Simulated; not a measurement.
A crystal relaxed with r2SCAN has space group P-4m2 (No. 115) and a = 3.115 Å, c = 8.789 Å.

| atom | site | x | y | z |
| --- | --- | --- | --- | --- |
| Al | 2e | 0.0000 | 0.0000 | 0.7538 |
| N | 2g | 0.0000 | 0.5000 | 0.8768 |
| Al | 1b | 0.5000 | 0.5000 | 0.0000 |
| N | 2g | 0.0000 | 0.5000 | 0.3678 |
| Xx | 1c | 0.5000 | 0.5000 | 0.5000 |

With r2SCAN the valence top lies at Γ and the conduction bottom at M, 3.82 eV higher; the smallest vertical gap, at Γ, is 3.94 eV. HSE06 gives an indirect gap of 4.45 eV, from Γ to M; the least direct gap is 4.57 eV at Γ. The PBE gap is indirect, 3.26 eV (Γ to M), below the direct gap of 3.38 eV at Γ–Z (0.10 of the way from Γ). Meshes: r2SCAN 8×8×4, HSE06 6×6×2, PBE 8×8×4. r2SCAN's ε∞ is 4.5 in all directions.

Problem. Which element is Xx?
A. B
B. Ga
C. In
D. Tl

Solution. B. Xx is Ga: Al3GaN4, ordered on the zincblende lattice (P-4m2) with 8 atoms a cell. Al has 4 N at 1.89–1.90 Å; N has 4 Al at 1.90 Å; Al has 4 N at 1.90 Å; N has 2 Al at 1.89 Å and 2 Ga at 1.94 Å; Ga has 4 N at 1.94 Å.

No spin polarisation. The prototype was imposed, so other structures may be more stable.

The meshes of the hybrids are coarse, so their gaps aren't converged to the digits shown.

Cost: 7 timed runs behind this (inputs of 8 atoms) needed 5.5 to 60 s of wall time each (median 24 s), on 4 threads of Arm Neoverse V1. Of these: PBE band structure, 5.5 s; r2SCAN single point, 7.8 s; PBE relaxation, 24 s; r2SCAN relaxation, 24 s; HSE06 single point, 56 s. Each time covers all that its run computed. The hosts were shared, and the program was a development build.
